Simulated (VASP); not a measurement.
# PbO: screened Coulomb integrals of an active space by constrained RPA

PbO, molecule in box, 2 atoms in the cell. PBE, constrained RPA for the effective Coulomb interaction; PAW potentials O_GW, Pb_d_GW (PBE set).

Bond length: 1.730 Å, 0.90 times the bond of the free molecule (measured, or relaxed with PBE0-D4); Target states: HOMO to LUMO+1; Empty bands asked for: 120; Cutoff of the response function (eV): 90.

## Input

INCAR.step1:
```
ENCUT = 420 ; PREC = Accurate
ISMEAR = -1 ; SIGMA = 0.02
LASPH = True ; EDIFF = 1E-7
GGA = PE ; ALGO = Normal
NELM = 150 ; LWAVE = True
LCHARG = False
```

INCAR.step2, as INCAR.step1 but for:
```
- ALGO = Normal
- NELM = 150
+ ALGO = Exact
+ NELM = 1
+ NBANDS = 131
+ LOPTICS = True
```

INCAR.step3:
```
ENCUT = 420 ; PREC = Accurate
ISMEAR = -1 ; SIGMA = 0.02
LASPH = True ; GGA = PE
ALGO = CRPA ; NBANDS = 132
ENCUTGW = 90 ; PRECFOCK = Fast
LOCALIZED_BASIS = BLOCH ; LWAVE = False
LCHARG = False ; NCRPA_BANDS = 11 12 13
NTARGET_STATES = 11 12 13
```

KPOINTS:
```
k-points
0
Gamma
  1 1 1
```

POSCAR:
```
PbO
1.0
    5.5000000000      0.0000000000      0.0000000000
    0.0000000000      5.5000000000      0.0000000000
    0.0000000000      0.0000000000      7.2300000000
O Pb
1 1
Direct
    0.5000000000      0.5000000000      0.3803850800
    0.5000000000      0.5000000000      0.6196149200
```

Commands (each step's output is kept before the next begins):
```
cat potpaw_PBE.64/O_GW/POTCAR potpaw_PBE.64/Pb_d_GW/POTCAR > POTCAR
cp INCAR.step1 INCAR
mpirun -np 4 vasp_std > vasp.out
cp INCAR.step2 INCAR
mpirun -np 4 vasp_std > vasp.out
cp INCAR.step3 INCAR
mpirun -np 4 vasp_std > vasp.out
```

## Result

- Screened Coulomb integral, mean over all pairs of target states (eV): 6.68
- Bare Coulomb integral, mean over all pairs (eV): 9.30

Target levels:

| Band | Energy (eV) | Occupation |
|---|---|---|
| 11 | -4.92 | 1.00 |
| 12 | -0.94 | 0.00 |
| 13 | -0.94 | 0.00 |

Screened density-density integrals (eV):

| Band | 11 | 12 | 13 |
|---|---|---|---|
| 11 | 7.69 | 6.34 | 6.34 |
| 12 | 6.34 | 7.09 | 6.42 |
| 13 | 6.34 | 6.42 | 7.09 |

Screened exchange integrals (eV):

| Band | 11 | 12 | 13 |
|---|---|---|---|
| 11 | 7.69 | 0.28 | 0.28 |
| 12 | 0.28 | 7.09 | 0.37 |
| 13 | 0.28 | 0.37 | 7.09 |

Bare density-density integrals (eV):

| Band | 11 | 12 | 13 |
|---|---|---|---|
| 11 | 12.55 | 8.77 | 8.77 |
| 12 | 8.77 | 9.44 | 8.61 |
| 13 | 8.77 | 8.61 | 9.44 |

Limits: bands 12 and 13 have equal energies, and equal levels are mixed arbitrarily, so single integrals with them aren't fixed; the molecule sits in a small periodic box, whose images bear on all the integrals, and no larger one was tried.

VASP 6.6.1 took 44 s on 4 cores (Intel Xeon Platinum 8488C (Sapphire Rapids)), a shared host.
